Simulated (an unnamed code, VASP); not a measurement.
# One calculation of ZrSe2, two programs

```
Se Zr
1.0
     3.81410    0.00000    0.00000
    -1.90705    3.30311    0.00000
     0.00000    0.00000   26.56000
Se Zr
2 1
Cartesian
  0.0000 2.2021 7.6368
  1.9071 1.1010 10.7664
  0.0000 0.0000 9.2028
```

Alike in both runs: task single point; functional PBE; dispersion D3(BJ); k mesh 12 × 12 × 1; occupations gaussian, width 0.04 eV; no spin polarisation.

```csv
,VASP,unnamed code
version,VASP 6.6.1,unnamed code
potentials or method,"VASP PAW PBE potentials, release 64 (Se, Zr_sv)","scalar-relativistic, plane waves, PAW"
plane-wave cutoff (eV),520,420
valence electrons in the cell,24,44
```

The unnamed code gave:

```
gap on the k mesh at the Fermi level (eV) : 0.58
least direct gap on the mesh (eV)         : 1.14
rms of the force components (eV/Å)        : 0.012
```

Problem. What did VASP give for the same quantities?

Solution. gap on the k mesh at the Fermi level (eV): 0.58; least direct gap on the mesh (eV): 1.14; rms of the force components (eV/Å): 0.019.

The functional is the same, so the differences come from potentials, cutoffs and numerics. The two sets of potentials don't hold the same shells in valence.

As with any semilocal functional, this PBE gap is likely too small.

Run times:

- unnamed code: 10 s of wall time on 2 threads of an Intel Xeon Platinum 8259CL (Skylake/Cascade Lake), started by `dft run input.yaml --threads 2 --pin off --max-ram 5120MiB --backend cpu --events-out ev --progress --plain --runs-dir out`.

Each time is that of a single run on a host shared with other jobs, which can slow it. A run may also have computed things that aren't shown. The unnamed code was a development build.
